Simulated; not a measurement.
The calculation used DFT PBE, scalar-relativistic, plane waves, PAW. All cells share a 420 eV cutoff and Γ-centred k meshes spaced at most about 0.3 Å⁻¹ (about 0.25 or finer for metals, 2π included). No spin polarisation.

Each guess is relaxed in cell and atoms at zero pressure, on a coarse mesh first where it starts far from rest and then on a converged one. The steps can't lower the symmetry of the start, but it can rise. Energies are static (0 K, no zero-point motion).

Two unrelaxed guesses for In2Te2O:

A.

```
In Te O
1.0
    -2.39004    2.39004    5.71792
     2.39004   -2.39004    5.71792
     2.39004    2.39004   -5.71792
In Te O
2 2 1
Direct
  0.25000 0.75000 0.50000
  0.75000 0.25000 0.50000
  0.61650 0.61650 0.00000
  0.38350 0.38350 0.00000
  0.00000 0.00000 0.00000
```

B.

```
In Te O
1.0
     2.01347    1.16247    9.81487
    -2.01347    1.16247    9.81487
     0.00000   -2.32495    9.81487
In Te O
2 2 1
Direct
  0.77893 0.77893 0.77893
  0.22107 0.22107 0.22107
  0.38881 0.38881 0.38881
  0.61119 0.61119 0.61119
  0.00000 0.00000 0.00000
```

Problem. Do they relax into the same structure? If not, which is lower?

Solution. No. B ends lower, by 273 meV/atom. A: I4/mmm at 26.1 Å³/atom → I4/mmm at 32.2 Å³/atom; B: R-3m at 27.6 Å³/atom → R-3m at 24.2 Å³/atom. Counting O or Te atoms around In (for each partner element, those within 1.25 times its shortest distance or 1.15 times the sum of covalent radii, where it is the nearest in units of that sum or under 1.3), the end of A has In 4 and the end of B has In 3. End of A. Conventional cell: a = 4.997 Å, c = 12.889 Å. In has 4 Te at 2.95 Å, 4 In at 3.53 Å and 4 O at 4.08 Å; around Te lie 4 In at 2.95 Å, 1 Te at 3.30 Å and 4 O at 3.90 Å; O has 8 Te at 3.90 Å and 8 In at 4.08 Å (long against the sum of covalent radii). End of B. Conventional cell: a = 4.117 Å, c = 24.730 Å. In is surrounded by 3 Te at 2.95 Å and 3 In at 3.14 Å; Te has 3 O at 2.73 Å and 3 In at 2.95 Å; around O lie 6 Te at 2.73 Å.

Ends held by symmetry can be saddle points. Neither end is the lowest form computed: that has space group P-3m1 (No. 164) and lies 0.69 eV/atom below the better end. Even the lowest of the cells shown lies +0.12 eV/atom against the elements. These runs have no spin–orbit coupling, which can matter for Te. O stands nearly free of neighbours here, and without spin polarisation the energy of such atoms comes out too high. Some structure types and database cells were kept out of the candidates from the start, so a known form may be missing.
